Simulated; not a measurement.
A trial cell of PtF₂, before relaxation:

```cif
data_structure
_symmetry_space_group_name_H-M 'F-43m'
_symmetry_Int_Tables_number 216
_cell_length_a 7.2661
_cell_length_b 7.2661
_cell_length_c 7.2661
_cell_angle_alpha 90.000
_cell_angle_beta 90.000
_cell_angle_gamma 90.000
_cell_volume 383.62
loop_
_atom_site_label
_atom_site_type_symbol
_atom_site_symmetry_multiplicity
_atom_site_Wyckoff_symbol
_atom_site_fract_x
_atom_site_fract_y
_atom_site_fract_z
_atom_site_occupancy
Pt1 Pt 4 d 0.25000 0.25000 0.75000 1
Pt2 Pt 4 b 0.50000 0.00000 0.00000 1
F1 F 16 e 0.11414 0.38586 0.61414 1
```

Level of theory: DFT PBE, scalar-relativistic, plane waves, PAW. Cutoff 420 eV, Gaussian smearing, Γ-centred meshes. Cell and atoms relax first on a coarse mesh and then on a converged one. In between, the cell is made exact in the group found at 0.06 Å. The steps can't lower the symmetry of their start. No spin polarisation.

A guess keeps its type if space group and coordination stay and the shape of the cell changes little (axis ratios within about 15 %, angles within 6°); the volume may change.

**Question.** Will the relaxed cell still be of the starting type?

**Answer.** It keeps its type. The symmetry stays F-43m (No. 216). The volume per atom grows by 24.4 %, from 16.0 to 19.9 Å³. The shortest distance goes from 1.71 Å (Pt–F) to 1.94 Å (Pt–F). Counting neighbours within 15 % of an atom's shortest distance, the start has F 1, Pt 4/16 and the end F 1, Pt 4/16.

Formation energies are uncorrected and refer to the elements' standard structures at the same level (F₂ as a molecule).

**Question.** At what energy does it end?

**Answer.** +0.208 eV/atom. It can't be a ground state, since the elements alone are lower.

The last run used an 8×8×8 mesh for its 6-atom cell and Gaussian smearing of 0.01 eV. Spin–orbit coupling, which can matter for Pt, is left out. Symmetry constrained the relaxation, so the result can be a saddle point. Another cell of PtF2 relaxed alike, in P4_2/mnm, lies 0.82 eV/atom lower, so this cell isn't the stable form at this level.

In counts of neighbours, a slash parts the counts of unlike sites.

Wall times with 6 atoms in the input, where recorded: PBE single point, 3.1 s; PBE cell relaxation (3 runs), 28 s to 2.3 min each. They ran on one thread of Arm Neoverse V1. Launch command: `dft run input.yaml --threads 1 --pin off --max-ram 2560MiB --backend cpu --events-out ev --progress --plain --runs-dir out`. This isn't a like-for-like benchmark. The hosts were shared, so the times are rough. The program was a development build.
